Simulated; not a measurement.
How long does this run take?

```yaml
crystal:
  lattice:
    - [5.8955, 0.058955, 0.0]
    - [-2.8966934723, 5.076175268, 0.0]
    - [0.0, 0.0, 9.599]
  atoms:
    - { symbol: Si, position: [0.3333333333, 0.6666666667, 0.2435952184] }
    - { symbol: Si, position: [0.6666666667, 0.3333333333, 0.7435952184] }
    - { symbol: H, position: [0.5715099904, 0.1430199808, 0.403404542] }
    - { symbol: H, position: [0.4284900096, 0.5715099904, 0.903404542] }
    - { symbol: H, position: [0.8569800192, 0.4284900096, 0.403404542] }
    - { symbol: H, position: [0.4284900096, 0.8569800192, 0.903404542] }
    - { symbol: H, position: [0.5715099904, 0.4284900096, 0.403404542] }
    - { symbol: H, position: [0.1430199808, 0.5715099904, 0.903404542] }
    - { symbol: H, position: [0.8093423705, 0.9046711852, 0.5541086958] }
    - { symbol: H, position: [0.9046711852, 0.8093423705, 0.0541086958] }
    - { symbol: H, position: [0.0953288148, 0.9046711852, 0.5541086958] }
    - { symbol: H, position: [0.1906576295, 0.0953288148, 0.0541086958] }
    - { symbol: H, position: [0.0953288148, 0.1906576295, 0.5541086958] }
    - { symbol: H, position: [0.9046711852, 0.0953288148, 0.0541086958] }
    - { symbol: H, position: [0.6666666667, 0.3333333333, 0.2612260371] }
    - { symbol: H, position: [0.3333333333, 0.6666666667, 0.7612260371] }
    - { symbol: H, position: [0.0, 0.0, 0.6961924678] }
    - { symbol: H, position: [0.0, 0.0, 0.1961924678] }
    - { symbol: "N", position: [0.6666666667, 0.3333333333, 0.3682620452] }
    - { symbol: "N", position: [0.3333333333, 0.6666666667, 0.8682620452] }
    - { symbol: "N", position: [0.0, 0.0, 0.5890579637] }
    - { symbol: "N", position: [0.0, 0.0, 0.0890579637] }
    - { symbol: F, position: [0.0583300014, 0.5291650007, 0.1408543571] }
    - { symbol: F, position: [0.5291650007, 0.0583300014, 0.6408543571] }
    - { symbol: F, position: [0.4708349993, 0.5291650007, 0.1408543571] }
    - { symbol: F, position: [0.9416699986, 0.4708349993, 0.6408543571] }
    - { symbol: F, position: [0.4708349993, 0.9416699986, 0.1408543571] }
    - { symbol: F, position: [0.5291650007, 0.4708349993, 0.6408543571] }
    - { symbol: F, position: [0.1955478034, 0.3910956067, 0.3477844943] }
    - { symbol: F, position: [0.8044521966, 0.1955478034, 0.8477844943] }
    - { symbol: F, position: [0.6089043933, 0.8044521966, 0.3477844943] }
    - { symbol: F, position: [0.8044521966, 0.6089043933, 0.8477844943] }
    - { symbol: F, position: [0.1955478034, 0.8044521966, 0.3477844943] }
    - { symbol: F, position: [0.3910956067, 0.1955478034, 0.8477844943] }
kpoints:
  mp_grid: { grid: [4, 4, 3] }
scf:
  occupations: { method: fermi_dirac, width: 0.02 }
hamiltonian:
  xc: pbe
  pseudopotentials: { kind: paw }
output:
  forces: true
  stress: true
  populations: true
  efg:
    quadrupole_moments_barn: { H: 0.00285783, "N": 0.02044 }
    contact_densities: true
  write_density: true
  write_potential: true
  elf: true
  volumetric_format: npy
```

```sh
dft run input.yaml --threads 1 --pin off --max-ram 3072MiB --backend cpu --events-out ev --progress --plain --runs-dir out
```

It runs on 1 thread of Intel Xeon Platinum 8488C (Sapphire Rapids) (x86_64; 16 cores open to the job, memory cap 3.0 GiB, no GPU), a shared host with a load of 0.1 a core.

(1) Estimate the wall time and the peak memory.

Answers

(1) About 52 s of wall time (51 s of CPU time) and 0.81 GiB. The run holds 128 valence electrons in 98 bands, about 5643 plane waves a k-point and 20 irreducible k-points, and took 8 SCF iterations. Times on a shared host vary by tens of per cent.
